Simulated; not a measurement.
Elements on the sites of an ideal fcc lattice, at a guessed lattice constant:

```yaml
crystal:
  lattice:
    - [-5.91698, 3.94465, 1.97233]
    - [5.91698, 3.94465, -1.97233]
    - [-1.97233, -3.94465, -5.91698]
  atoms:
    - { symbol: Ti, position: [0.05000, 0.35000, 0.90000] }
    - { symbol: Ti, position: [0.10000, 0.70000, 0.80000] }
    - { symbol: Ti, position: [0.55000, 0.85000, 0.90000] }
    - { symbol: Ti, position: [0.15000, 0.05000, 0.70000] }
    - { symbol: Ti, position: [0.20000, 0.40000, 0.60000] }
    - { symbol: Ti, position: [0.60000, 0.20000, 0.80000] }
    - { symbol: Ti, position: [0.65000, 0.55000, 0.70000] }
    - { symbol: Ti, position: [0.30000, 0.10000, 0.40000] }
    - { symbol: Ti, position: [0.35000, 0.45000, 0.30000] }
    - { symbol: Ti, position: [0.00000, 0.00000, 0.00000] }
    - { symbol: Ti, position: [0.45000, 0.15000, 0.10000] }
    - { symbol: Ti, position: [0.90000, 0.30000, 0.20000] }
    - { symbol: Ti, position: [0.95000, 0.65000, 0.10000] }
    - { symbol: Ni, position: [0.25000, 0.75000, 0.50000] }
    - { symbol: Ni, position: [0.70000, 0.90000, 0.60000] }
    - { symbol: Ni, position: [0.40000, 0.80000, 0.20000] }
    - { symbol: Cu, position: [0.75000, 0.25000, 0.50000] }
    - { symbol: Cu, position: [0.80000, 0.60000, 0.40000] }
    - { symbol: Cu, position: [0.85000, 0.95000, 0.30000] }
    - { symbol: Cu, position: [0.50000, 0.50000, 0.00000] }
```

Cell and atoms were relaxed without symmetry on coarser meshes and computed once more. These are results of DFT PBE, scalar-relativistic, plane waves, PAW, not measurements.

Cutoff 420 eV; k points 6×6×6 on the computed 20-atom cell (Γ-centred); Gaussian smearing, width 0.10 eV; no spin polarisation.

The relaxation ran on 2×2×2 (shifted) k points with a smearing of 0.1 eV, from sites shaken by 0.02 Å.

Question: What does the relaxation give?

Answer: A volume of 15.09 Å³/atom and no gap on the mesh. It lies 0.06 eV/atom below the elements' standard states (static lattices, no corrections for gases). The atoms leave their sites by 0.25 Å (root mean square) and 0.45 Å at most, and the cell stretches by up to 4.6 % at fixed volume.

```
CELL_PARAMETERS angstrom
-6.06261 3.82844 1.87333
6.18522 4.01812 -1.88487
-2.10802 -3.94527 -5.64778
ATOMIC_POSITIONS crystal
Ti 0.06624 0.38287 0.90890
Ti 0.10698 0.69791 0.76469
Ti 0.53691 0.81440 0.87696
Ti 0.13648 0.04942 0.70426
Ti 0.19917 0.34909 0.57069
Ti 0.60169 0.19589 0.81823
Ti 0.65953 0.52095 0.67175
Ti 0.31206 0.04632 0.38801
Ti 0.38240 0.52216 0.33218
Ti 0.00141 0.03504 0.02748
Ti 0.43870 0.16501 0.11158
Ti 0.90594 0.33620 0.24133
Ti 0.93618 0.66621 0.09530
Ni 0.25253 0.74882 0.49277
Ni 0.72459 0.93438 0.63319
Ni 0.39768 0.79377 0.17681
Cu 0.74984 0.21431 0.49946
Cu 0.79628 0.62624 0.39120
Cu 0.81514 0.93049 0.29812
Cu 0.49962 0.50238 0.99720
```

The final mesh leaves forces up to 0.14 eV/Å and stresses up to 0.1 GPa: the relaxation ran on a coarser mesh, so the cell's shape, its bonds and its energy belong partly to that mesh.

Spin polarisation was left out, and a magnetic state may lie lower.

Cost: 2 runs of about 18 core-minutes in all (earlier runs that led there not counted), on AMD EPYC 9R45 (Zen 5) (shared hosts).